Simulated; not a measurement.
All numbers below come from DFT PBE, scalar-relativistic, plane waves, PAW. All cells share a 420 eV cutoff and Γ-centred k meshes spaced at most about 0.3 Å⁻¹ (about 0.25 or finer for metals, 2π included). Cells run with spin keep no moment; the others have no spin polarisation.

Temperature and zero-point effects are left out.

Task: Order these relaxed structures of NbIn₂Se₃ by energy, lowest first, with the energy over the lowest of them.
A.

```cif
data_structure
_symmetry_space_group_name_H-M 'R-3m:H'
_symmetry_Int_Tables_number 166
_cell_length_a 7.2304
_cell_length_b 7.2304
_cell_length_c 10.1013
_cell_angle_alpha 90.000
_cell_angle_beta 90.000
_cell_angle_gamma 120.000
_cell_volume 457.33
loop_
_atom_site_label
_atom_site_type_symbol
_atom_site_symmetry_multiplicity
_atom_site_Wyckoff_symbol
_atom_site_fract_x
_atom_site_fract_y
_atom_site_fract_z
_atom_site_occupancy
Nb1 Nb 3 a 0.00000 0.00000 0.00000 1
In1 In 6 c 0.33333 0.66667 0.31028 1
Se1 Se 9 d 0.83333 0.16667 0.16667 1
```

B.

```cif
data_structure
_symmetry_space_group_name_H-M 'P-6m2'
_symmetry_Int_Tables_number 187
_cell_length_a 3.6707
_cell_length_b 3.6707
_cell_length_c 12.6196
_cell_angle_alpha 90.000
_cell_angle_beta 90.000
_cell_angle_gamma 120.000
_cell_volume 147.25
loop_
_atom_site_label
_atom_site_type_symbol
_atom_site_symmetry_multiplicity
_atom_site_Wyckoff_symbol
_atom_site_fract_x
_atom_site_fract_y
_atom_site_fract_z
_atom_site_occupancy
Nb1 Nb 1 a 0.00000 0.00000 0.00000 1
In1 In 2 i 0.66667 0.33333 0.65518 1
Se1 Se 2 h 0.33333 0.66667 0.87279 1
Se2 Se 1 b 0.00000 0.00000 0.50000 1
```

Result: B (0 meV/atom), A (222 meV/atom). Forms: B P-6m2; A R-3m. Counting Se atoms around In and Nb (those within 1.25 times the shortest such distance or 1.15 times the sum of covalent radii, 1.27 where that leaves under three; a plus sign parts nearer from farther groups): B has Nb 6, In 3+3; A has Nb 6, In 3. Both come from invented guesses. The lowest form computed isn't among them: it has space group Pmn2_1 (No. 31), 26.3 Å³/atom and lies 48 meV/atom below the best shown.

Weakly bound directions are ill-defined at this level, which has no dispersion term (P-6m2), and this can change margins and order among such cells. In P-6m2 an odd number of electrons in the primitive cell allows no gap without spin; a larger cell or a magnetic state could open one. A magnetic state wasn't ruled out in cells without spin, among them P-6m2. Cells relaxed within their symmetry can be saddle points. Some types were kept out of the candidates beforehand, so the set may lack a known form.
